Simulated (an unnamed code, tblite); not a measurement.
GaBi: GFN1-xTB, run from Python

These are simulated results from tblite 0.8.0, not measurements. The cell was built from a prototype and was relaxed with r2SCAN in plane waves (unnamed code). Not every such cell is a known phase. All runs are without spin polarisation.

It is cubic, F-43m (No. 216); a = 6.358 Å in the conventional setting, 32.12 Å³ an atom. Ga is surrounded by 4 Bi at 2.75 Å; Bi is surrounded by 4 Ga at 2.75 Å.

tblite solves periodic systems at the zone centre alone, so the script builds a cluster of 2×2×2 conventional cells (64 atoms), which folds in a coarse mesh of k points.

The script, run.py:

```python
import json
from ase import Atoms
from ase.build import make_supercell
from ase.units import Bohr, GPa, Hartree
from tblite.interface import Calculator

atoms = Atoms(['Ga', 'Bi'],
              cell=[[0.0, 3.178907, 3.178907], [3.178907, 0.0, 3.178907], [3.178907, 3.178907, 0.0]],
              scaled_positions=[[-0.0, 0.0, 0.0], [0.25, 0.25, 0.25]],
              pbc=True)
cluster = make_supercell(atoms, [[-2, 2, 2], [-2, -2, 2], [2, -2, 2]])
calc = Calculator('GFN1-xTB', cluster.numbers, cluster.positions / Bohr, lattice=cluster.cell[:] / Bohr, periodic=cluster.pbc)
calc.set('temperature', 0.02 / Hartree)
calc.set('max-iter', 150)
res = calc.singlepoint()
levels = res.get('orbital-energies') * Hartree
nv = round(res.get('orbital-occupations').sum() / 2)
cells = len(cluster) // len(atoms)
out = {'energy_per_cell': res.get('energy') * Hartree / cells, 'homo': levels[nv - 1], 'lumo': levels[nv],
       'stress': (-res.get('virial') * Hartree / cluster.get_volume() / GPa).tolist(), 'charges': res.get('charges')[:len(atoms)].tolist(), 'electrons': 2 * nv / cells}
json.dump(out, open('results.json', 'w'))
for key, value in out.items():
    print(key, value)
```

Command: `python run.py`.

Output:

```
------------------------------------------------------------
  cycle        total energy    energy error   density error
------------------------------------------------------------
      1     -113.7023830345  -1.1350390E+02   3.2787941E-01
      2     -114.3628599511  -6.6047692E-01   1.2574030E-01
      3     -114.4388901645  -7.6030213E-02   7.9440806E-02
      4     -114.4435720689  -4.6819044E-03   5.0679088E-03
      5     -114.4435510459   2.1023001E-05   3.9178812E-03
      6     -114.4437214942  -1.7044834E-04   7.5846123E-04
      7     -114.4437453934  -2.3899223E-05   3.2788556E-05
      8     -114.4437454074  -1.3968304E-08   1.5433836E-05
------------------------------------------------------------

energy_per_cell -97.31790419859622
homo -4.8698090203982956
lumo -4.869809020398287
stress [[5.710755182375738, -1.1689716468805983e-06, 1.1689717039299017e-06], [-1.1689716466699317e-06, 5.710755182375604, 1.1689715210744623e-06], [1.1689717038929422e-06, 1.168971521116794e-06, 5.710755182375346]]
charges [-0.11736319793751332, 0.11731807064453803]
electrons 8.0
```

The cycle table is in hartree for the whole cluster, and the lines after it are in eV (the energy for one cell). The printed stress is in GPa and positive in compression, and the pressure is its mean diagonal.

GFN1-xTB gives no gap at the points read. On the same cell, plane-wave PBE (unnamed code, 8×8×8 k points and the special points) gives no gap (an overlap of 0.38 eV at the points read) and r2SCAN no gap (an overlap of 0.16 eV at the points read); on shared hosts these took about 4.5 and 12 core-seconds on the 2-atom cell. Spin-orbit coupling, left out in all these runs, can cut or reorder the gap by tenths of an eV, up to about 1 eV with Pb or Bi.

The same script was run on cells scaled at fixed shape and fractional coordinates:

```
volume (Å³/atom)  energy (meV/atom)  pressure (GPa, positive in compression)  gap (eV)
           28.27              254.2                                    16.80      0.00
           30.20               94.3                                    10.24      0.00
           32.12                0.0                                     5.71      0.00
           34.05              -48.3                                     2.49      0.00
           35.98              -63.4                                     0.15      0.00
```

The minimum lies beyond the largest of these volumes.

xTB was fitted mostly to molecules, and a small cluster samples few k points, so gaps, pressures and kinks along a curve can be far from a solid's.

Spin-orbit coupling is left out; in compounds of Pb, Bi, Tl or Hg it can lower a gap by up to about 1 eV, split its edges or invert the bands.
